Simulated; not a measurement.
input.yaml

```yaml
crystal:
  lattice:
    - [2.376127316, -3.9750801719, 0.0]
    - [2.376127316, 3.9750801719, 0.0]
    - [0.0, 0.0, 4.6617342394]
  atoms:
    - { symbol: Ga, position: [0.8438269408, 0.1561730592, 0.0823280072] }
    - { symbol: Ga, position: [0.6561730592, 0.3438269408, 0.5823280072] }
    - { symbol: Ga, position: [0.1561730592, 0.8438269408, 0.9176719928] }
    - { symbol: Ga, position: [0.3438269408, 0.6561730592, 0.4176719928] }
hamiltonian:
  xc: rpbe
  pseudopotentials:
    kind: paw
    paw:
      Ga: "pseudopotentials/Ga.paw"
basis:
  ecutwfc: 420
  fft_grid_basis: typed
kpoints:
  mp_grid: { grid: [10, 10, 9], shift: [0, 0, 0] }
magnetization:
  spin_polarized: false
scf:
  occupations: { method: fermi_dirac, width: 0.1 }
output:
  stress: true
```

and its output:

```
Engine: dft, x86_64-unknown-linux-gnu
Pseudopotentials: kind: paw
Pseudopotential: Ga, paw, valence charge 13, recommended cutoff 420 eV (normal) 
Functional definition: RPBE
  parameter kappa = 0.804
  parameter beta = 0.06672455060314922
  exchange = rpbe_x(kappa = kappa, mu = beta*pi^2/3)
  correlation = pbe_c(beta = beta)
Crystal: 4 atoms, lattice volume = 88.063 Å³
Basis set: ecut = 420 eV, 1713 PW (Γ)
Bands: 30, of which v1, the nominal top of the filled ones, is band 26 counted from 1 (25 counted from 0)
Symmetry: 8 space group operations
Space group: Cmce (ITA 64), of the structure as read, at distance tolerance 4.4e-5 Å
k-points: 155 of 900
Non-local potential: Ga, projectors of the file, l = 0: 2, l = 1: 2, l = 2: 3, l = 3: 1
PAW form: soft (Blöchl's): semilocal exchange-correlation on the pseudo side does not see the compensation charge
PAW frozen core: Ga, regenerated for the run's functional, and the local potential with it (the file was generated under x = pbe(κ = 0.804, μ = 0.2195149727645171), c = pbe(β = 0.06672455060314922))
PAW one-centre angular grid: Ga, 590 points (default); XC on 64 Gauss nodes
Initial density: superposition of atomic densities (neutral atoms: chi_scale 0, normalization atom), corrected by the library's trained network
Initial wavefunctions: pseudopotential atomic-orbital guess
Functional: x = rpbe, c = pbe(β = 0.06672455060314922)
SCF iter   1: F=—  HF=-15154.405999 eV  |F-HF|=—  |Δ(HF+E_count)|=         —  Δρ=3.48e-3  dr2=3.84e-3  ethr=1.77e-3  ⟨swp⟩=5.7  Hψ=17228  notcnv=0
SCF iter   2: F=—  HF=-15154.407370 eV  |F-HF|=—  |Δ(HF+E_count)|=   1.37e-3  Δρ=2.95e-3  dr2=4.37e-3  ethr=7.38e-6  ⟨swp⟩=2.0  Hψ=10021  notcnv=0
SCF iter   3: F=—  HF=-15154.402704 eV  |F-HF|=—  |Δ(HF+E_count)|=   4.67e-3  Δρ=4.14e-4  dr2=9.19e-5  ethr=7.38e-6  ⟨swp⟩=2.0  Hψ=8695  notcnv=0
SCF iter   4: F=—  HF=-15154.402627 eV  |F-HF|=—  |Δ(HF+E_count)|=   7.64e-5  Δρ=8.58e-5  dr2=1.15e-5  ethr=1.77e-7  ⟨swp⟩=2.0  Hψ=8707  notcnv=0
SCF iter   5: F=—  HF=-15154.402624 eV  |F-HF|=—  |Δ(HF+E_count)|=   3.23e-6  Δρ=1.45e-5  dr2=1.14e-7  ethr=2.21e-8  ⟨swp⟩=3.0  Hψ=9176  notcnv=0
SCF iter   6: F=-15154.402624 eV  HF=-15154.402624 eV  |F-HF|=1.92e-9  |Δ(HF+E_count)|=   2.51e-7  Δρ=2.80e-6  dr2=8.21e-9  ethr=1.92e-10  ⟨swp⟩=4.0  Hψ=17380  notcnv=0
SCF 1 converged in 6 iterations: F = -15154.402624 eV  dr2 = 8.21e-9
SCF converged after 6 iterations
Free energy (F): -15154.402624 eV
Harris-Foulkes:  -15154.402624 eV  (|F-HF|=1.92e-9)
Internal energy: -15154.365472 eV  (E = F + TS)
E sigma→0 (E₀):  -15154.384048 eV
Entropy (-TS):   -0.037153 eV (-9.288 meV/atom)
Fermi energy:    7.737394 eV
--- Per-component energies (eV) ---
  E_band       = -239.020462
  E_kinetic    = 455.868903
  E_local      = -7907.753299  (includes V_loc(G=0)·N_el)
  E_nonlocal   = 1690.072976
  E_hartree    = 3688.057990
  E_xc         = -274.987609
  E_vxc        = -228.400159  (∫ρ·V_xc dr)
  E_paw        = -7968.081943  (= ΣΔE_a)
  E_vpaw       = -1624.926358  (= ΣTr[D̂ρ^β])
  E_aug_tail   = -0.000447  (compensation charges beyond the density's cutoff)
  E_ewald      = -4837.045765
  E_core_change = -0.496279  (= ΣΔE_core)
  E_smearing   = -0.037153  (= −TS)
  E_closure    = -0.000000  (closes the sum)
  Σ components = -15154.402624   (vs F -15154.402624, Δ=0.00e0)
--- Stress (GPa, compression-positive) ---
       -1.664861       0.000000       0.000000
        0.000000      -1.635122       0.000000
        0.000000       0.000000      -1.309517
  P = ⅓ Tr σ = -1.5365 GPa (-15.365 kbar)
```

The RPBE equation of state behind this (4 atoms in its input) needed 20 s on one thread (processor not recorded). The program was a development build.
